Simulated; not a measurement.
Computed with an electronic-structure code, DFT PBE, scalar-relativistic, plane waves, PAW. All cells share a 420 eV cutoff and Γ-centred k meshes spaced at most about 0.3 Å⁻¹ (2π included). No spin polarisation.

Each guess is relaxed in cell and atoms at zero pressure, on a coarse mesh first where it starts far from rest and then on a converged one. The steps can't lower the symmetry of the start, but it can rise. Energies are static (0 K, no zero-point motion).

Two unrelaxed guesses for Cd3TeSe2:

A.

Space group I-4m2 (No. 119). a = 4.252 Å, b = 4.252 Å, c = 18.040 Å, α = 90.00°, β = 90.00°, γ = 90.00°
```
atom  site  symmetry       x       y       z
  Cd    4e      2mm. 0.5000  0.5000  0.3333
  Cd    2b      -4m2  0.5000  0.5000  0.0000
  Te    2d      -4m2  0.5000  0.0000  0.2500
  Se    4f      2mm. 0.0000  0.5000  0.0833
```

B.

Space group P3m1 (No. 156). a = 4.252 Å, b = 4.252 Å, c = 10.415 Å, α = 90.00°, β = 90.00°, γ = 120.00°
| atom | site | symmetry | x | y | z |
| --- | --- | --- | --- | --- | --- |
| Cd | 1a | 3m. | 0.0000 | 0.0000 | 0.0000 |
| Cd | 1c | 3m. | 0.6667 | 0.3333 | 0.3333 |
| Cd | 1b | 3m. | 0.3333 | 0.6667 | 0.6667 |
| Te | 1a | 3m. | 0.0000 | 0.0000 | 0.7500 |
| Se | 1c | 3m. | 0.6667 | 0.3333 | 0.0833 |
| Se | 1b | 3m. | 0.3333 | 0.6667 | 0.4167 |

Question: Which guess leads to the lower structure, and by how much?

Answer: A ends lower, by 4 meV/atom. A: I-4m2 at 27.2 Å³/atom → I-4m2 at 31.8 Å³/atom; B: P3m1 at 27.2 Å³/atom → P3m1 at 31.8 Å³/atom. Counting Se or Te atoms around Cd (for each partner element, those within 1.25 times its shortest distance or 1.15 times the sum of covalent radii, where it is the nearest in units of that sum or under 1.3), the end of A and the end of B both have Cd 4. End of A. Conventional cell: a = 4.487 Å, c = 18.963 Å. Around Cd on a site of symmetry 2mm lie 2 Se at 2.70 Å and 2 Te at 2.83 Å; around Te lie 4 Cd at 2.83 Å; Se is surrounded by 4 Cd at 2.70 Å; 1 more site not described. End of B. Conventional cell: a = 4.482 Å, c = 10.980 Å. Cd on its first site is surrounded by 4 Se at 2.69–2.72 Å; around Te lie 4 Cd at 2.81–2.86 Å; Se on its first site is surrounded by 4 Cd at 2.69–2.72 Å; 3 more sites not described.

Ends held by symmetry can be saddle points. These runs have no spin–orbit coupling, which can matter for Te.
